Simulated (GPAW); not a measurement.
# TePd (Pm-3m) in GPAW: convergence with convergence criteria

Aim: find how far convergence criteria must go before the results for TePd settle, at PBE. This setting moves, with any that are tied to it; all else stays.

All numbers are computed with GPAW 26.7.0; they aren't measurements. Logs are shortened: lines on timing, memory, paths and dates and some standing lists are left out, and cuts for length are marked. The log counts tension as positive stress, the text compression.

## Step 1: Starting point

The structure is cubic, space group Pm-3m (No. 221). The conventional cell has a = 3.631 Å, b = 3.631 Å, c = 3.631 Å, α = 90.00°, β = 90.00°, γ = 90.00°. Around Pd (site symmetry m-3m) lie 8 Te at 3.14 Å. Te (site symmetry m-3m) is surrounded by 8 Pd at 3.14 Å.

Measurements of this composition are mostly on another form, of space group No. 194.

## Step 2: With convergence criteria density=0.001 energy=0.01 eigenstates=0.0001

Contents of run.py:

```python
from ase.dft.bandgap import bandgap
from ase.io import read, write
from ase.units import GPa
from gpaw import GPAW, PW

atoms = read('POSCAR')

calc = GPAW(mode=PW(600),
            xc='PBE',
            kpts={'size': (7, 7, 7), 'gamma': True},
            occupations={'name': 'fermi-dirac', 'width': 0.05},
            nbands=22,
            convergence={'density': 0.001, 'energy': 0.01, 'eigenstates': 0.0001},
            maxiter=100,
            txt='gpaw.txt')
atoms.calc = calc
energy = atoms.get_potential_energy()
forces = atoms.get_forces()
stress = atoms.get_stress()
calc.write('gs.gpw')
write('result.traj', atoms)
print(f'Energy: {energy:.6f} eV')
print('Forces (eV/A):')
print(forces.round(4))
print('Stress (GPa):', (stress / GPa).round(3))
print('Fermi level:', round(calc.get_fermi_level(), 4), 'eV')
print(f'Gap: {bandgap(calc)[0]:.4f} eV, direct: {bandgap(calc, direct=True)[0]:.4f} eV')
```

Contents of POSCAR:

```
TePd
1.0
    3.6310931200      0.0000000000      0.0000000000
    0.0000000000      3.6310931200      0.0000000000
    0.0000000000      0.0000000000      3.6310931200
Pd Te
1 1
Direct
    0.0000000000      0.0000000000      0.0000000000
    0.5000000000      0.5000000000      0.5000000000
```

Potentials or basis: GPAW PAW data sets (gpaw-data 1.2.1), pw.

Command:

```console
$ OMP_NUM_THREADS=1 python run.py
```

gpaw.txt:

```text
__  _  _
 | _ |_)|_||  |
 |__||  | ||/\| - 26.7.0

Input parameters:
  mode=PW(ecut=600.0),
  convergence={'density': 0.001, 'energy': 0.01, 'eigenstates': 0.0001},
  kpts=MonkhorstPack(size=(7, 7, 7), gamma=True),
  maxiter=100,
  nbands=22,
  occupations=Occupations(name='fermi-dirac', width=0.05),
  xc=XC(name='PBE')

Diagonalizing LCAO Hamiltonian
Converting LCAO to pw mode
   .--------.
  /|        |
 * |        |
 | |   Te   |
 | .--------.
 |/        /
 Pd-------*

Atoms  # Å, Bohr magnetons
|   | symbol |        x |        y |        z |    initial magnetic moments |
|---|--------|----------|----------|----------|-----------------------------|
| 0 |     Pd | 0.000000 | 0.000000 | 0.000000 | ( 0.0000,  0.0000,  0.0000) |
| 1 |     Te | 1.815547 | 1.815547 | 1.815547 | ( 0.0000,  0.0000,  0.0000) |

Unit cell  # Å
| periodic |        x |        y |        z |  lengths |    angles |
|----------|----------|----------|----------|----------|-----------|
|      yes | 3.631093 | 0.000000 | 0.000000 | 3.631093 | 90.000000 |
|      yes | 0.000000 | 3.631093 | 0.000000 | 3.631093 | 90.000000 |
|      yes | 0.000000 | 0.000000 | 3.631093 | 3.631093 | 90.000000 |

Number of symmetries: 48
Symmetry operations  # r_c * U_cc + t_c -> r_c
|    | kind |            matrix            |
|----|------|------------------------------|
|  0 |  E   |  1, 0, 0,  0, 1, 0,  0, 0, 1 |
|  1 |  σ   |  1, 0, 0,  0, 1, 0,  0, 0,-1 |
|  2 |  σ   |  1, 0, 0,  0, 0, 1,  0, 1, 0 |
|  3 |  C4  |  1, 0, 0,  0, 0, 1,  0,-1, 0 |
|  4 |  C4  |  1, 0, 0,  0, 0,-1,  0, 1, 0 |
|  5 |  σ   |  1, 0, 0,  0, 0,-1,  0,-1, 0 |
|  6 |  σ   |  1, 0, 0,  0,-1, 0,  0, 0, 1 |
|  7 |  C2  |  1, 0, 0,  0,-1, 0,  0, 0,-1 |
|  8 |  σ   |  0, 1, 0,  1, 0, 0,  0, 0, 1 |
|  9 |  C2  |  0, 1, 0,  1, 0, 0,  0, 0,-1 |
| 10 |  C3  |  0, 1, 0,  0, 0, 1,  1, 0, 0 |
| 11 |  S6  |  0, 1, 0,  0, 0, 1, -1, 0, 0 |
| 12 |  S6  |  0, 1, 0,  0, 0,-1,  1, 0, 0 |
| 13 |  C3  |  0, 1, 0,  0, 0,-1, -1, 0, 0 |
| 14 |  C4  |  0, 1, 0, -1, 0, 0,  0, 0, 1 |
| 15 |  S4  |  0, 1, 0, -1, 0, 0,  0, 0,-1 |
| 16 |  C3  |  0, 0, 1,  1, 0, 0,  0, 1, 0 |
| 17 |  S6  |  0, 0, 1,  1, 0, 0,  0,-1, 0 |
| 18 |  σ   |  0, 0, 1,  0, 1, 0,  1, 0, 0 |
| 19 |  C4  |  0, 0, 1,  0, 1, 0, -1, 0, 0 |
| 20 |  C2  |  0, 0, 1,  0,-1, 0,  1, 0, 0 |
| 21 |  S4  |  0, 0, 1,  0,-1, 0, -1, 0, 0 |
| 22 |  S6  |  0, 0, 1, -1, 0, 0,  0, 1, 0 |
| 23 |  C3  |  0, 0, 1, -1, 0, 0,  0,-1, 0 |
| 24 |  S6  |  0, 0,-1,  1, 0, 0,  0, 1, 0 |
| 25 |  C3  |  0, 0,-1,  1, 0, 0,  0,-1, 0 |
| 26 |  C4  |  0, 0,-1,  0, 1, 0,  1, 0, 0 |
| 27 |  σ   |  0, 0,-1,  0, 1, 0, -1, 0, 0 |
| 28 |  S4  |  0, 0,-1,  0,-1, 0,  1, 0, 0 |
| 29 |  C2  |  0, 0,-1,  0,-1, 0, -1, 0, 0 |
| 30 |  C3  |  0, 0,-1, -1, 0, 0,  0, 1, 0 |
| 31 |  S6  |  0, 0,-1, -1, 0, 0,  0,-1, 0 |
| 32 |  C4  |  0,-1, 0,  1, 0, 0,  0, 0, 1 |
| 33 |  S4  |  0,-1, 0,  1, 0, 0,  0, 0,-1 |
| 34 |  S6  |  0,-1, 0,  0, 0, 1,  1, 0, 0 |
| 35 |  C3  |  0,-1, 0,  0, 0, 1, -1, 0, 0 |
| 36 |  C3  |  0,-1, 0,  0, 0,-1,  1, 0, 0 |
| 37 |  S6  |  0,-1, 0,  0, 0,-1, -1, 0, 0 |
| 38 |  σ   |  0,-1, 0, -1, 0, 0,  0, 0, 1 |
| 39 |  C2  |  0,-1, 0, -1, 0, 0,  0, 0,-1 |
| 40 |  σ   | -1, 0, 0,  0, 1, 0,  0, 0, 1 |
| 41 |  C2  | -1, 0, 0,  0, 1, 0,  0, 0,-1 |
| 42 |  C2  | -1, 0, 0,  0, 0, 1,  0, 1, 0 |
| 43 |  S4  | -1, 0, 0,  0, 0, 1,  0,-1, 0 |
| 44 |  S4  | -1, 0, 0,  0, 0,-1,  0, 1, 0 |
| 45 |  C2  | -1, 0, 0,  0, 0,-1,  0,-1, 0 |
| 46 |  C2  | -1, 0, 0,  0,-1, 0,  0, 0, 1 |
| 47 |  i   | -1, 0, 0,  0,-1, 0,  0, 0,-1 |

BZ-sampling:
  Number of BZ points: 343
  Number of IBZ points: 20

  Monkhorst-Pack size: [7, 7, 7]
  Monkhorst-Pack shift: [0, 0, 0]

K-points  # in reciprocal-cell coordinates
|     |                                coordinates |     weight |
|-----|--------------------------------------------|------------|
|   0 | (  0.00000000,   0.00000000,   0.00000000) | 0.00291545 |
|   1 | (  0.14285714,   0.00000000,   0.00000000) | 0.01749271 |
|   2 | (  0.14285714,   0.14285714,   0.00000000) | 0.03498542 |
|   3 | (  0.14285714,   0.14285714,   0.14285714) | 0.02332362 |
|   4 | (  0.28571429,   0.00000000,   0.00000000) | 0.01749271 |
|   5 | (  0.28571429,   0.14285714,   0.00000000) | 0.06997085 |
|   6 | (  0.28571429,   0.14285714,   0.14285714) | 0.06997085 |
|   7 | (  0.28571429,   0.28571429,   0.00000000) | 0.03498542 |
|   8 | (  0.28571429,   0.28571429,   0.14285714) | 0.06997085 |
|   9 | (  0.28571429,   0.28571429,   0.28571429) | 0.02332362 |
| ... |                                            |            |
|  19 | (  0.42857143,   0.42857143,   0.42857143) | 0.02332362 |

Plane wave coefficients: 1608
Cutoff: 600.0 eV

Spin-components: 1 (collinear spins)
Bands:           22
Projectors:      11
Spin-degeneracy: 2
Datatype:        complex128

Parallelization:
  kpt:    1
  domain: 1
  band:   1

Density:
  Valence electrons: 22.0
  Components: 1
  Grid points: [21 21 21]
  Charge: 0.0  # |e|

Potential:
  Grid points: [21 21 21]

species:
  Pd:
    name:    Palladium
    Z:       46.0
    valence: 16
    core:    30
    charge:  0.0  # [|e|]
    compensation charges:
      type: gauss
      rc: 0.38  # [Å]
      lmax: 2
    cutoffs:
      filter: 2.38  # [Å]
      core: 2.28  # [Å]
    projectors
    | kind |    occ | energy [eV] | rcut [Å] |
    |------|--------|-------------|----------|
    |   5s |  0.000 |      -3.315 |    1.228 |
    |   4p |  6.000 |     -51.209 |    1.360 |
    |   5p |  0.000 |      -0.314 |    1.360 |
    |   4d | 10.000 |      -4.047 |    1.228 |
    |    s |        |      23.896 |    1.228 |
    |    d |        |      23.165 |    1.228 |

    Using partial waves for Pd as LCAO basis

  Te:
    name:    Tellurium
    Z:       52.0
    valence: 6
    core:    46
    charge:  0.0  # [|e|]
    compensation charges:
      type: gauss
      rc: 0.36  # [Å]
      lmax: 2
    cutoffs:
      filter: 2.09  # [Å]
      core: 3.17  # [Å]
    projectors
    | kind |    occ | energy [eV] | rcut [Å] |
    |------|--------|-------------|----------|
    |   5s |  2.000 |     -15.089 |    1.180 |
    |   5p |  4.000 |      -5.955 |    1.196 |
    |    s |        |      12.123 |    1.180 |
    |    p |        |      21.256 |    1.196 |
    |    d |        |       0.000 |    1.238 |

    Using partial waves for Te as LCAO basis

Reference energy: -322018.174152  # eV

eigensolver:
  PPCG
  Converge bands: occupied
  niter=2

density mixing:
  MSR1-Mixer
  Pratt-step length: 0.05
  Maximum mixing coefficient: 0.75
  Old densities: 10
  SVD Regularization: 0.005
  Good broyden scale: 1.0
  Trust region scale: 1.0
  Backstep threshold: 4.0
  History deletion threshold: 6.0
  Fourier metric: weight=20.0, sigma=0.015

occupation numbers:
  Fermi-Dirac:
    width: 0.0500  # eV

poisson solver:
  ecut: 4800.0  # eV

xc functional:
  name: PBE with 2 nearest neighbor stencil

convergence criteria:
- Maximum integral of absolute [dens]ity change: 0.001 electrons / valence electron
- Maximum [total energy] change in last 3 cyles: 0.01 eV / valence electron
- Maximum integral of absolute [eigenst]ate change: 0.0001 eV^2 / valence electron
maximum number of iterations: 100

SCF iterations
|iter     | |      energy | eigst |  dens |
|---------|-|-------------|-------|-------|
|iter:   1| |   -8.561757 | -0.08 |       |
|iter:   2| |   -7.787964 | -1.82 | -0.92 |
|iter:   3| |   -7.065572 | -1.33 | -1.07 |
|iter:   4| |   -7.038278 | -2.60 | -1.53 |
|iter:   5| |   -7.026413c| -2.74 | -1.75 |
|iter:   6| |   -7.026111c| -4.40c| -2.50 |
|iter:   7| |   -7.026089c| -4.85c| -2.83 |
|iter:   8| |   -7.026091c| -5.66c| -3.59c|

Converged in 8 steps
Energy contributions relative to reference atoms: (reference = -322018.174152)

Energy contributions:
  Kinetic:         -10.223653
  Coulomb:           4.390589
  Zero:             -0.120524
  External:          0.000000
  Xc:               -1.066458
  Entropy:          -0.012089
  Spinorbit:         0.000000
  ----------------------------
  Free energy:      -7.032135
  Extrapolated:     -7.026091

dipole moment: (-10.584793, -10.584793, -10.584793)  # |e|*Ang

Fermi level: 7.349
Eigenvalues  # (at kpt = [0.000, 0.000, 0.000])
| band index |      eig [eV] | occ [0-2] |
|------------|---------------|-----------|
|          0 |       -42.470 |     2.000 |
|        ... |               |           |
|          4 |         4.359 |     2.000 |
|          5 |         4.359 |     2.000 |
|          6 |         5.326 |     2.000 |
|          7 |         5.326 |     2.000 |
|          8 |         5.326 |     2.000 |
|          9 |         6.481 |     2.000 |
[... 8 lines left out ...]
|         18 |        21.313 |     0.000 |
|         19 |        21.713 |     0.000 |
|        ... |               |           |
|         21 |        22.092 |     0.000 |

No gap
No difference between direct/indirect transitions

Forces  # eV/Ang
|       x |       y |       z |
|---------|---------|---------|
| 0.00000 | 0.00000 | 0.00000 |  # Pd   0
| 0.00000 | 0.00000 | 0.00000 |  # Te   1

Stress tensor  # eV/Ang^3
|        x |        y |        z |
|----------|----------|----------|
| 0.066513 | 0.000000 | 0.000000 |
| 0.000000 | 0.066513 | 0.000000 |
| 0.000000 | 0.000000 | 0.066513 |

# Writing to gs.gpw (mode='')
```

Wall time 11 s (1 thread of Arm Neoverse V2, shared host); peak memory 0.15 GiB.

What came out:

```
Free energy            : -7.0321 eV
Pressure               : -10.7 GPa
Band gap on the k mesh : none (metal or under the smearing width)
```

## Step 3: With convergence criteria default

run.py, as its differences from that of step 2:

```diff
@@ -12,3 +12,2 @@
             nbands=22,
-            convergence={'density': 0.001, 'energy': 0.01, 'eigenstates': 0.0001},
             maxiter=100,
```

POSCAR is that of step 2.

Potentials or basis: GPAW PAW data sets (gpaw-data 1.2.1), pw.

Command:

```console
$ OMP_NUM_THREADS=1 python run.py
```

It took 12 s on 1 thread of Arm Neoverse V2, shared host; peak memory 0.15 GiB.

Results (log left out):

```
Free energy            : -7.0321 eV
Pressure               : -10.7 GPa
Band gap on the k mesh : none (metal or under the smearing width)
```

## Step 4: With convergence criteria density=1e-05 energy=1e-05

run.py, as its differences from that of step 3:

```diff
@@ -12,2 +12,3 @@
             nbands=22,
+            convergence={'density': 1e-05, 'energy': 1e-05},
             maxiter=100,
```

POSCAR is that of step 3.

Command:

```console
$ OMP_NUM_THREADS=1 python run.py
```

Run time: 13 s. Hardware: 1 thread of Arm Neoverse V2, shared host; peak memory 0.15 GiB.

The run converged. Its results:

```
Free energy            : -7.0321 eV
Pressure               : -10.7 GPa
Band gap on the k mesh : none (metal or under the smearing width)
```

## Step 5: With convergence criteria density=1e-05 forces=0.0001

run.py, as its differences from that of step 4:

```diff
@@ -12,3 +12,3 @@
             nbands=22,
-            convergence={'density': 1e-05, 'energy': 1e-05},
+            convergence={'density': 1e-05, 'forces': 0.0001},
             maxiter=100,
```

POSCAR is that of step 4.

Command:

```console
$ OMP_NUM_THREADS=1 python run.py
```

Wall time 14 s (1 thread of Arm Neoverse V2, shared host); peak memory 0.15 GiB.

The run converged. Its results:

```
Free energy            : -7.0321 eV
Pressure               : -10.7 GPa
Band gap on the k mesh : none (metal or under the smearing width)
```

## Step 6: With convergence criteria density=1e-06 energy=1e-06 eigenstates=1e-10

run.py, as its differences from that of step 5:

```diff
@@ -12,3 +12,3 @@
             nbands=22,
-            convergence={'density': 1e-05, 'forces': 0.0001},
+            convergence={'density': 1e-06, 'energy': 1e-06, 'eigenstates': 1e-10},
             maxiter=100,
```

POSCAR is that of step 5.

Potentials or basis: GPAW PAW data sets (gpaw-data 1.2.1), pw.

Command:

```console
$ OMP_NUM_THREADS=1 python run.py
```

Run time: 15 s. Hardware: 1 thread of Arm Neoverse V2, shared host; peak memory 0.15 GiB.

Results (log left out):

```yaml
Free_energy: -7.0321 eV
Pressure: -10.7 GPa
Band_gap_on_the_k_mesh: none (metal or under the smearing width)
```

## Step 7: Summary

```
                        convergence criteria  energy less the tightest run, at zero smearing (meV/atom)  SCF cycles  CPU time (s)  peak memory (GiB)
density=0.001 energy=0.01 eigenstates=0.0001                                                       0.00           8            11               0.15
                                     default                                                       0.00           9            12               0.15
                  density=1e-05 energy=1e-05                                                       0.00          10            13               0.15
                 density=1e-05 forces=0.0001                                                       0.00          11            14               0.15
density=1e-06 energy=1e-06 eigenstates=1e-10                                                       0.00          12            15               0.15
```

Against the tightest run, the energy stays within 1 meV/atom from density=0.001 energy=0.01 eigenstates=0.0001 on. The tightest run that finished is the yardstick and may itself not be fully converged.
